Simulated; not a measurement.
All numbers below come from DFT PBE, scalar-relativistic, plane waves, PAW. Settings: cutoff 420 eV, Γ-centred meshes spaced at most about 0.3 Å⁻¹, and about 0.25 Å⁻¹ or finer for metals (2π included), Gaussian smearing. No spin polarisation in the final relaxations.

Temperature and zero-point effects are left out.

Two relaxed structures of IrRu2:

A.

```
Ru Ir
1.0
     2.73238    0.00000    0.00000
    -1.36619    2.36631    0.00000
     0.00000    0.00000   12.99675
Ru Ir
4 2
Direct
  0.33333 0.66667 0.91910
  0.33333 0.66667 0.58090
  0.66667 0.33333 0.08090
  0.66667 0.33333 0.41910
  0.33333 0.66667 0.25000
  0.66667 0.33333 0.75000
```

B.

```
Ru Ir
1.0
    -1.35313    1.35313    5.74588
     1.35313   -1.35313    5.74588
     1.35313    1.35313   -5.74588
Ru Ir
2 1
Direct
  0.33137 0.33137 0.00000
  0.66863 0.66863 0.00000
  0.00000 0.00000 0.00000
```

Question: Which would you expect to be lower, and how large is the difference?

Answer: A is lower, by 48 meV/atom. A has Ru and Ir ordered on hcp sites, space group P6_3/mmc (No. 194), 14.0 Å³/atom and no gap on its mesh; B has Ru and Ir ordered on fcc sites, space group I4/mmm (No. 139), 14.0 Å³/atom and no gap. Counting all near atoms (those within 1.25 times the shortest distance at each site), A and B both have Ru 12, Ir 12. Both come from invented guesses.

These runs have no spin–orbit coupling, which can matter for Ir. Cells relaxed within their symmetry can be saddle points.

Timing: of two of the runs behind this (PBE cell relaxation; inputs of 3 to 6 atoms), the shorter needed 5.2 min of wall time and the longer 6 min, on one thread of AMD EPYC (Zen 3). Launch command: `dft run input.yaml --threads 1 --pin off --max-ram 2560MiB --backend cpu --events-out ev --progress --plain --runs-dir out`. The hosts were shared with other jobs. The program was a development build.
